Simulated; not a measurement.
# 3-layer black phosphorene (AB) in a perpendicular field, part 2 of 3

Wanted: the out-of-plane response of the 3-layer black phosphorene (AB). A positive field points along +c.

Plane-wave DFT, PBE-D3(BJ), built-in PAW.

So far. Step 2 (Relaxation): The lattice constant a goes from 4.620 to 4.261 Å.

## Step 3: Atoms held, field 0, start network

A sawtooth potential applies the field, turning back in the middle of the vacuum. With the dipole correction the typed value is the field outside the slab. The induced dipole is small, so the SCF threshold is tight.

The cell differs from the one that the last finished run ended in (c 57.220 → 30.341 Å).

Contents of input.yaml:

```yaml
crystal:
  lattice:
    - [4.2610124793, 0.0, 0.0]
    - [0.0, 3.3101561804, 0.0]
    - [0.0, 0.0, 30.3408842141]
  atoms:
    - { symbol: P, position: [0.077224597, 0.0, 0.2966294567] }
    - { symbol: P, position: [0.4245096304, 0.5, 0.2966378053] }
    - { symbol: P, position: [0.9255006929, 0.0, 0.3676349181] }
    - { symbol: P, position: [0.5762338939, 0.5, 0.3676452214] }
    - { symbol: P, position: [0.0755499847, 0.5, 0.4644240847] }
    - { symbol: P, position: [0.4244684238, 0.0, 0.4644225186] }
    - { symbol: P, position: [0.9244500153, 0.5, 0.5355759153] }
    - { symbol: P, position: [0.5755315762, 0.0, 0.5355774814] }
    - { symbol: P, position: [0.0744993071, 0.0, 0.6323650819] }
    - { symbol: P, position: [0.4237661061, 0.5, 0.6323547786] }
    - { symbol: P, position: [0.922775403, 0.0, 0.7033705433] }
    - { symbol: P, position: [0.5754903696, 0.5, 0.7033621947] }
kpoints:
  mp_grid: { grid: [10, 14, 1] }
  band_path:
    path:
      - [0, 0, 0]
      - [0.5, 0, 0]
      - [0.5, 0.5, 0]
      - [0, 0, 0]
      - [0, 0.5, 0]
      - [0.5, 0.5, 0]
    npoints: 16
hamiltonian:
  xc: pbe
  dispersion: d3bj
scf:
  occupations: { method: fermi_dirac, width: 0.02585 }
  convergence: { dr2_threshold: 1.0e-10 }
efield:
  axis: 3
  dipole_correction: true
  ramp_position: 0.97
  ramp_width: 0.06
  amplitude: 0
output:
  dos: { projected: true, e_range: [-6, 5] }
  write_potential: true
  write_density: true
  volumetric_format: npy
  elf: true
```

Started as:

```sh
$ dft run input.yaml --threads 4 --pin off --max-ram 8192MiB --backend cpu --events-out ev --progress --plain --runs-dir out
```

Numbers of over 12 decimals in the logs are rounded to 6 here.

The log of the run:

```text
[...]
Crystal: 12 atoms, lattice volume = 427.947 Å³
Basis set: ecut = 420 eV, 8297 PW (Γ)
Bands: 42, of which v1, the nominal top of the filled ones, is band 30 counted from 1 (29 counted from 0)
Symmetry: 2 space group operations
k-points: 48 of 140 (time reversal used)
[...]
SCF iter   1: F=—  HF=-9071.915602 eV  |F-HF|=—  |Δ(HF+E_count)|=         —  Δρ=1.99e-3  dr2=1.60e-1  ethr=1.77e-3  p=0.000 e·Å  D=8.68e-14 V/Å  ΔV_dip=-0.00 eV  dr2_dipole=4.70e-8  V_vac-E_F(+/−)=4.03/4.03 eV  ⟨swp⟩=10.1  Hψ=12865  notcnv=0  defer=11
efield: sawtooth ramp at fractional position 0.9700 (set: `efield.ramp_position`, or a place that a band, a saddle search or an elastic batch's reference lends), width 0.0600; the density the first Hamiltonian is built on has a dipole p = 0.000 e·Å; the dipole correction subtracts the counter field D = 8.68e-14 V/Å, which shifts the + side's vacuum level by -0.00 eV against the − side's; the planar-averaged density in the ramp window peaks in size at 3.5e-6 e/Å³
[...]
SCF iter   2: F=—  HF=-9071.983037 eV  |F-HF|=—  |Δ(HF+E_count)|=   6.74e-2  Δρ=3.49e-3  dr2=8.18e-1  ethr=2.66e-4  p=0.000 e·Å  D=1.94e-5 V/Å  ΔV_dip=-0.00 eV  dr2_dipole=4.31e-8  V_vac-E_F(+/−)=4.86/4.86 eV  ⟨swp⟩=4.4  Hψ=4300  notcnv=0  defer=229  recentre
[...]
SCF iter  12: F=-9071.902964 eV  HF=-9071.902964 eV  |F-HF|=1.82e-12  |Δ(HF+E_count)|=  2.91e-11  Δρ=4.84e-8  dr2=8.79e-12  ethr=1.00e-12  p=-0.000 e·Å  D=-2.47e-8 V/Å  ΔV_dip=0.00 eV  dr2_dipole=6.95e-14  V_vac-E_F(+/−)=4.40/4.40 eV  ⟨swp⟩=2.3  Hψ=3673  notcnv=0
SCF 1 converged in 12 iterations: F = -9071.902964 eV  dr2 = 8.79e-12
[...]
NSCF: frozen V_eff on 81 k-points
efield: sawtooth ramp at fractional position 0.9700 (kept from the solve that this one continues, or follows in the run), width 0.0600; the density the first Hamiltonian is built on has a dipole p = -0.000 e·Å; the dipole correction subtracts the counter field D = -2.47e-8 V/Å, which shifts the + side's vacuum level by +0.00 eV against the − side's; the planar-averaged density in the ramp window peaks in size at 2.2e-7 e/Å³
WARN: The output density's exchange-correlation potential varies sharply where the density is thin. Do not read a vacuum level from v_tot or v_xc, or from such a field of the output density. On a cell that repeats whose density bears no net charge and no dipole along the vacuum's axis use v_es (v_loc + v_h of the components); under efield.dipole_correction with no amplitude use v_es + v_field, which holds any externa [...]
SCF converged after 12 iterations
Free energy (F): -9071.902964 eV
[...]
Internal energy: -9071.901980 eV  (E = F + TS)
E sigma→0 (E₀):  -9071.902472 eV
Entropy (-TS):   -0.000984 eV (-0.082 meV/atom)
Fermi energy:    2.035998 eV
Dipole field:    D = 0.000000 V/Å  (p = 0.000001 e·Å, saw-weighted, corrected)
Work function:   Φ+ = 4.3997 eV   Φ− = 4.3997 eV
Levels:          The Fermi level and band energies are counted from a zero that moves with the ramp; work functions are not
[...]
--- Band table (eV; the first three rows and the last of 48) ---
  k-point 0: bands = [... 26 lower, -0.1728, 0.8226, 1.5655, 1.9489, 2.2172, 2.6625, 2.6648, 2.9082, ... 8 higher]
  k-point 1: bands = [... 26 lower, -0.1330, 0.8853, 1.5766, 2.0052, 2.1332, 2.7089, 2.9738, 3.1853, ... 8 higher]
  k-point 2: bands = [... 26 lower, -0.0246, 0.9273, 1.4796, 1.8349, 2.1711, 2.8236, 3.0935, 3.7979, ... 8 higher]
  k-point 47: bands = [... 26 lower, -0.1868, -0.1859, 0.0058, 0.0060, 3.7457, 3.7471, 3.9235, 3.9241, ... 8 higher]
```

The job ended after 2.9 min (4 threads of Intel Xeon at 2.50GHz (Skylake/Cascade Lake), shared host; peak memory 1.5 GiB; 7.7 min of CPU time).

The column dr2 measures how far the density is from self-consistency, as an energy; F and HF (Harris–Foulkes) agree once it is small.

This step gave:

* energy at zero smearing: -9071.9025 eV
* work function, upper face: 4.400 eV
* dipole along the normal: 5.15e-7 e·Å

Running mean over a fixed 2.7 Å (it still follows the layers) of the planar mean; the ramp of the sawtooth is left out. Table of electron's electrostatic potential energy less the Fermi level by z:

z (Å), electron's electrostatic potential energy less the Fermi level (eV) and a bar from the least value:
```
        4       4.40 ##############################
        5       4.40 ##############################
        6       4.34 ##############################
        7       3.33 ############################
        8      -3.21 ##############
        9      -6.32 #######
       10      -9.87 
       11      -6.78 ######
       12      -4.98 ##########
       13      -4.33 ############
       14      -6.32 #######
       15      -9.78 
       16      -7.11 ######
       17      -5.27 ##########
       18      -4.09 ############
       19      -6.13 ########
       20      -9.46 #
       21      -7.36 #####
       22      -4.90 ##########
       23       1.68 ########################
       24       4.25 ##############################
       25       4.39 ##############################
       26       4.40 ##############################
       27       4.40 ##############################
```

The density of states has structure finer than the step of the table below, so its rows give means over 0.25 eV, whole bins alone (the curve runs from -6 to 1.25 eV). Peaks (eV: height): -5.640: 9.84, -4.210: 8.47, -3.410: 8.24, -2.660: 8.70, -2.000: 9.19, -1.840: 9.38, -1.480: 8.31.

Density of states against energy, zero at the Fermi level; means over each step:

```
energy (eV)  density of states (states/eV a cell)
      -5.75                                  7.40
      -5.50                                  8.11
      -5.25                                  6.16
      -5.00                                  4.88
      -4.75                                  5.14
      -4.50                                  5.46
      -4.25                                  7.41
      -4.00                                  6.25
      -3.75                                  6.92
      -3.50                                  7.76
      -3.25                                  6.59
      -3.00                                  5.43
      -2.75                                  6.34
      -2.50                                  5.44
      -2.25                                  7.05
      -2.00                                  7.75
      -1.75                                  6.93
      -1.50                                  6.46
      -1.25                                  3.57
      -1.00                                  2.77
      -0.75                                  2.40
      -0.50                                 0.841
      -0.25                                 0.350
       0.00                                 0.116
       0.25                                  1.14
       0.50                                  2.93
       0.75                                  4.52
       1.00                                  5.56
```

Projected DOS per atom over height of the atomic layer and energy from the Fermi level. Layers: P2 P2 P2 P2 P2 P2 from below.

Ten even steps from '_' (0.022 states/eV) to '@' (0.702 states/eV), each cell a mean:
```
++++++++++++
====++++====
..::----::..
____________
____________
....____....
::--::::--::
------------
##**####**##
@@@@####@@@@
@@%%####%%@@
##++****++##
**++####++**
##********##
@@%%%%%%%%@@
############
%%%%####%%%%
**++****++**
++++++++++++
####++++####
@@@@@@@@@@@@
**########**
```
Columns: height of the atomic layer (Å) from 9.00 to 21.3 (not evenly spaced); rows upwards: energy from the Fermi level (eV) from -5.96 to 1.24.

Electronic bands along the path, in eV, zero at the Fermi level:

```
  point  band 27  band 28  band 29  band 30  band 31  band 32  band 33  band 34
      Γ    -2.21    -1.21    -0.47    -0.09     0.18     0.63     0.63     0.87
halfway    -1.23    -1.04    -0.98    -0.83     0.71     1.20     1.35     1.47
      X    -1.18    -1.18    -1.11    -1.11     1.39     1.39     1.45     1.46
halfway    -2.07    -2.07    -1.58    -1.58     1.81     1.81     2.55     2.55
      S    -2.22    -2.22    -2.03    -2.03     1.71     1.71     1.89     1.89
halfway    -2.09    -2.00    -1.52    -1.27     1.01     1.08     1.33     1.65
      Γ    -2.21    -1.21    -0.47    -0.09     0.18     0.63     0.63     0.87
halfway    -1.89    -1.27    -1.04    -1.02     0.37     0.45     0.77     0.92
      Y    -2.64    -2.64    -2.35    -2.35     0.61     0.61     0.79     0.79
halfway    -2.18    -2.17    -1.82    -1.82     1.23     1.23     1.50     1.50
      S    -2.22    -2.22    -2.03    -2.03     1.71     1.71     1.89     1.89
```

Valence density in the ca plane at fractional y = 0.000, with atoms of P within 0.2 Å of it. It is the smooth field of the valence electrons, not physical close to the nuclei.

Values in e/Å³, 6 rows by 16 columns, each cell a mean:
```
0.51 0.43 0.15 0.06 0.07 0.15 0.20 0.09 0.44 0.55 0.58 0.36 0.25 0.01 0.00 0.00
0.37 0.40 0.09 0.17 0.20 0.41 0.48 0.13 0.10 0.13 0.31 0.46 0.11 0.01 0.00 0.00
0.12 0.13 0.11 0.56 0.61 0.61 0.42 0.21 0.06 0.07 0.11 0.15 0.04 0.00 0.00 0.00
0.07 0.06 0.12 0.45 0.48 0.53 0.54 0.14 0.15 0.20 0.07 0.06 0.02 0.00 0.00 0.00
0.21 0.18 0.08 0.37 0.41 0.14 0.12 0.08 0.39 0.49 0.22 0.19 0.05 0.00 0.00 0.00
0.62 0.58 0.14 0.12 0.13 0.07 0.07 0.10 0.50 0.45 0.64 0.60 0.20 0.01 0.00 0.00
```
Columns run along c (16.0 Å, from fractional 0.34 to 0.87 of the cell), rows up along a (4.3 Å). Atoms in or near the plane, at fractional coordinates: P at (0.37, 0.93), P at (0.46, 0.42), P at (0.54, 0.58), P at (0.63, 0.07), P at (0.70, 0.92).

ELF in the ca plane at fractional y = 0.000, with atoms of P within 0.2 Å of it. It is the smooth field of the valence electrons, not physical close to the nuclei.

Ten even steps from '0' (0.00) to '9' (0.97), each cell a mean:
```
84006961000000012110059987888500699741000000
64115741000000245431017998666411587420000000
45555410144322455554101443224555543100000000
24543102799866641157410000002454310000000000
01211005998788850069710000000122100000000000
00000016982069983599610011100000000000000000
00000015850047788998400133310000000000000000
11111002553355446774102456531111110000000000
44677410245653111110025533554467764200000000
78899830013331000000158500377889998631000000
97359961001110000000169820599845999852000000
```
Columns run along c (16.0 Å, from fractional 0.34 to 0.87 of the cell), rows up along a (4.3 Å). Atoms in or near the plane, at fractional coordinates: P at (0.37, 0.93), P at (0.46, 0.42), P at (0.54, 0.58), P at (0.63, 0.07), P at (0.70, 0.92).

Electrostatic potential energy in the ca plane at fractional y = 0.000, with atoms of P within 0.2 Å of it. With pseudopotentials it is smooth inside the atoms' cores, unlike the true potential.

Ten even steps from '0' (-67 eV) to '9' (6 eV), each cell a mean:
```
72002799999999999999999743687200279999999999
73004899999999998899999988898400389999999999
87567999999999875579999999999755799999999999
99889999998889840048999999999988999999999999
99999999974468720027999999999999999999999999
99999999830037741158999999999999999999999999
99999999730027886689999999999999999999999999
99999999863258999999999887899999999999999999
99999999987789999999998632589999999999999999
88668999999999999999998300278877899999999999
74115899999999999999998300278411489999999999
```
Columns run along c (16.0 Å, from fractional 0.34 to 0.87 of the cell; values clipped at the 3rd and 97th percentile), rows up along a (4.3 Å). Atoms in or near the plane, at fractional coordinates: P at (0.37, 0.93), P at (0.46, 0.42), P at (0.54, 0.58), P at (0.63, 0.07), P at (0.70, 0.92).

The work function of the upper face is 4.40 eV.

## Step 4: Atoms held, field 0.05 V/Å

input.yaml: that of step 3 with these lines changed.

```diff
@@ -40,5 +40,4 @@
   ramp_width: 0.06
-  amplitude: 0
+  amplitude: 0.05
 output:
-  dos: { projected: true, e_range: [-6, 5] }
   write_potential: true
@@ -46,2 +45 @@
   volumetric_format: npy
-  elf: true
```

The log of the run:

```text
[...]
Crystal: 12 atoms, lattice volume = 427.947 Å³
Basis set: ecut = 420 eV, 8297 PW (Γ)
Bands: 42, of which v1, the nominal top of the filled ones, is band 30 counted from 1 (29 counted from 0)
Symmetry: 2 space group operations
k-points: 48 of 140 (time reversal used)
[...]
k-point 0: bands = [... 26 lower, -0.1726, 0.8224, 1.5654, 1.9485, 2.2172, 2.6623, 2.6644, 2.9079, ... 8 higher]
  k-point 1: bands = [... 26 lower, -0.1329, 0.8851, 1.5764, 2.0048, 2.1332, 2.7087, 2.9739, 3.1848, ... 8 higher]
  k-point 2: bands = [... 26 lower, -0.0245, 0.9270, 1.4794, 1.8351, 2.1707, 2.8235, 3.0937, 3.7975, ... 8 higher]
  k-point 47: bands = [... 26 lower, -0.1880, -0.1871, 0.0068, 0.0069, 3.7450, 3.7465, 3.9233, 3.9239, ... 8 higher]
[key lines of the parts left out:]
SCF converged after 13 iterations
Free energy (F): -9071.904367 eV
Fermi energy:    2.035645 eV
Dipole field:    D = 0.023735 V/Å  (p = 0.056132 e·Å, saw-weighted, corrected)
```

Wall time 3 min (4 threads); peak memory 1.4 GiB; 8 min of CPU time.

The dipole is 0.0561 e·Å.

## Step 5: Atoms held, field -0.05 V/Å

input.yaml: that of step 4 with these lines changed.

```diff
@@ -40,3 +40,3 @@
   ramp_width: 0.06
-  amplitude: 0.05
+  amplitude: -0.05
 output:
```

The log of the run:

```text
[...]
Crystal: 12 atoms, lattice volume = 427.947 Å³
Basis set: ecut = 420 eV, 8297 PW (Γ)
Bands: 42, of which v1, the nominal top of the filled ones, is band 30 counted from 1 (29 counted from 0)
Symmetry: 2 space group operations
k-points: 48 of 140 (time reversal used)
[...]
k-point 0: bands = [... 26 lower, -0.1726, 0.8224, 1.5654, 1.9485, 2.2172, 2.6623, 2.6644, 2.9079, ... 8 higher]
  k-point 1: bands = [... 26 lower, -0.1329, 0.8851, 1.5764, 2.0048, 2.1332, 2.7087, 2.9739, 3.1848, ... 8 higher]
  k-point 2: bands = [... 26 lower, -0.0245, 0.9270, 1.4794, 1.8351, 2.1707, 2.8235, 3.0937, 3.7975, ... 8 higher]
  k-point 47: bands = [... 26 lower, -0.1880, -0.1871, 0.0068, 0.0069, 3.7450, 3.7465, 3.9233, 3.9239, ... 8 higher]
[key lines of the parts left out:]
SCF converged after 13 iterations
Free energy (F): -9071.904367 eV
Fermi energy:    2.035645 eV
Dipole field:    D = -0.023735 V/Å  (p = -0.056132 e·Å, saw-weighted, corrected)
```

The job ended after 2.8 min (4 threads; peak memory 1.4 GiB).

The dipole is -0.0561 e·Å.

## Step 6: Single point, field 0.1 V/Å

input.yaml: that of step 5 with these lines changed.

```diff
@@ -38,5 +38,5 @@
   dipole_correction: true
-  ramp_position: 0.97
-  ramp_width: 0.06
-  amplitude: -0.05
+  ramp_position: 0.9595
+  ramp_width: 0.0811
+  amplitude: 0.1
 output:
```

The log of the run:

```text
[...]
Crystal: 12 atoms, lattice volume = 427.947 Å³
Basis set: ecut = 420 eV, 8297 PW (Γ)
Bands: 42, of which v1, the nominal top of the filled ones, is band 30 counted from 1 (29 counted from 0)
Symmetry: 2 space group operations
k-points: 48 of 140 (time reversal used)
[...]
k-point 0: bands = [... 26 lower, -0.1723, 0.8216, 1.5649, 1.9471, 2.2173, 2.6619, 2.6632, 2.9068, ... 8 higher]
  k-point 1: bands = [... 26 lower, -0.1326, 0.8842, 1.5758, 2.0034, 2.1334, 2.7083, 2.9743, 3.1835, ... 8 higher]
  k-point 2: bands = [... 26 lower, -0.0242, 0.9261, 1.4786, 1.8356, 2.1693, 2.8230, 3.0940, 3.7962, ... 8 higher]
  k-point 47: bands = [... 26 lower, -0.1915, -0.1906, 0.0095, 0.0097, 3.7431, 3.7444, 3.9226, 3.9233, ... 8 higher]
[key lines of the parts left out:]
SCF converged after 13 iterations
Free energy (F): -9071.908577 eV
Fermi energy:    2.034503 eV
Dipole field:    D = 0.047471 V/Å  (p = 0.112269 e·Å, saw-weighted, corrected)
```

The job ended after 3.4 min (4 threads; peak memory 1.4 GiB).

The dipole is 0.112 e·Å.

## Step 7: Atoms held, field -0.1 V/Å

input.yaml: that of step 6 with these lines changed.

```diff
@@ -40,3 +40,3 @@
   ramp_width: 0.0811
-  amplitude: 0.1
+  amplitude: -0.1
 output:
```

The log of the run:

```text
[...]
Crystal: 12 atoms, lattice volume = 427.947 Å³
Basis set: ecut = 420 eV, 8297 PW (Γ)
Bands: 42, of which v1, the nominal top of the filled ones, is band 30 counted from 1 (29 counted from 0)
Symmetry: 2 space group operations
k-points: 48 of 140 (time reversal used)
[...]
k-point 0: bands = [... 26 lower, -0.1722, 0.8217, 1.5650, 1.9473, 2.2175, 2.6620, 2.6633, 2.9069, ... 8 higher]
  k-point 1: bands = [... 26 lower, -0.1324, 0.8844, 1.5760, 2.0036, 2.1336, 2.7084, 2.9744, 3.1837, ... 8 higher]
  k-point 2: bands = [... 26 lower, -0.0240, 0.9263, 1.4788, 1.8357, 2.1694, 2.8232, 3.0942, 3.7964, ... 8 higher]
  k-point 47: bands = [... 26 lower, -0.1913, -0.1904, 0.0097, 0.0099, 3.7432, 3.7446, 3.9228, 3.9235, ... 8 higher]
[key lines of the parts left out:]
SCF converged after 13 iterations
Free energy (F): -9071.908577 eV
Fermi energy:    2.034663 eV
Dipole field:    D = -0.047471 V/Å  (p = -0.112269 e·Å, saw-weighted, corrected)
```

It took 3.5 min on 4 threads; peak memory 1.4 GiB; 8.7 min of CPU time.

The dipole is -0.112 e·Å.

## Step 8: Single point, field 0.2 V/Å

input.yaml: that of step 7 with these lines changed.

```diff
@@ -40,3 +40,3 @@
   ramp_width: 0.0811
-  amplitude: -0.1
+  amplitude: 0.2
 output:
```

The log of the run:

```text
[...]
Crystal: 12 atoms, lattice volume = 427.947 Å³
Basis set: ecut = 420 eV, 8297 PW (Γ)
Bands: 42, of which v1, the nominal top of the filled ones, is band 30 counted from 1 (29 counted from 0)
Symmetry: 2 space group operations
k-points: 48 of 140 (time reversal used)
[...]
k-point 0: bands = [... 26 lower, -0.1709, 0.8186, 1.5631, 1.9420, 2.2179, 2.6585, 2.6602, 2.9027, ... 8 higher]
  k-point 1: bands = [... 26 lower, -0.1312, 0.8812, 1.5739, 1.9982, 2.1343, 2.7066, 2.9759, 3.1786, ... 8 higher]
  k-point 2: bands = [... 26 lower, -0.0228, 0.9227, 1.4757, 1.8378, 2.1640, 2.8215, 3.0956, 3.7912, ... 8 higher]
  k-point 47: bands = [... 26 lower, -0.2043, -0.2035, 0.0200, 0.0201, 3.7354, 3.7366, 3.9202, 3.9210, ... 8 higher]
[key lines of the parts left out:]
SCF converged after 13 iterations
Free energy (F): -9071.925419 eV
Fermi energy:    2.030148 eV
Dipole field:    D = 0.094955 V/Å  (p = 0.224568 e·Å, saw-weighted, corrected)
```

Elapsed: 3.4 min, on 4 threads; peak memory 1.4 GiB; 8.5 min of CPU time.

The dipole is 0.225 e·Å.

(Continued in part 3 of 3.)

[Logs are printed without paths, hosts, clocks, repeated set-up lines and the standing remarks that a program may print on its own settings, such as how far it seeks lower states.]

[Hosts, paths, dates, database ids (printed as entryN), source tags and the programs' standing remarks are cut or masked in the printed files.]

[Maps of the electrostatic potential energy from the program leave out the sawtooth potential of an applied field or a dipole correction, so their vacuum need not be flat; planar profiles and work functions include it.]

[The density of states shown here was stored with 400 of the rows of the run's finer table, so its peaks can read low, often by over a quarter, or be missed, and its means over a window can be off by a tenth or more.]
